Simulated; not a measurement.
Level of theory: DFT PBE, scalar-relativistic, plane waves, PAW. All cells share a 420 eV cutoff and Γ-centred k meshes spaced at most about 0.3 Å⁻¹ (2π included). No spin polarisation.

All energies are static (0 K, no zero-point motion).

Question: Order these relaxed structures of HfSn3Se8 by energy, lowest first, with the energy over the lowest of them.
A. Space group P-3m1 (No. 164), trigonal, a = 7.713 Å, c = 6.987 Å. Around Hf lie 6 Se at 2.71 Å; Sn is surrounded by 6 Se at 2.73–2.76 Å; around Se on a site of symmetry m lie 1 Hf at 2.71 Å and 2 Sn at 2.76 Å; around Se on a site of symmetry 3m lie 3 Sn at 2.73 Å.
B. Space group C2/m (No. 12), monoclinic, a = 15.687 Å, b = 3.841 Å, c = 13.413 Å, β = 116.3°. Hf is surrounded by 6 Se at 2.70–2.73 Å; Sn on a site of symmetry m has 6 Se at 2.73–2.79 Å; Sn on a site of symmetry 2/m is surrounded by 6 Se at 2.74–2.76 Å; around Se on its first site lie 2 Sn at 2.73 Å and 1 Hf at 2.73 Å; 3 more sites not described.

Answer: B (0 meV/atom), A (15 meV/atom). Counting Se atoms around Hf and Sn (those within 1.25 times the shortest such distance or 1.15 times the sum of covalent radii, 1.27 where that leaves under three): B has Hf 6, Sn 6; A has Hf 6, Sn 6. Both come from invented guesses. Shaken at random and relaxed again, A came back. The lowest form computed isn't among them: it has Hf and Sn ordered on cadmium iodide sites, space group P-3m1 (No. 164), 29.9 Å³/atom and lies 26 meV/atom below the best shown.

No dispersion correction is applied, so the spacing and binding between layers, chains or molecules are poorly described (C2/m, P-3m1), and this can change margins and order among such cells. Spin–orbit coupling, which can matter for Hf, is left out. Cells without such a test can be saddle points. Some structure types and database cells were kept out of the candidates from the start, so a known form may be missing.
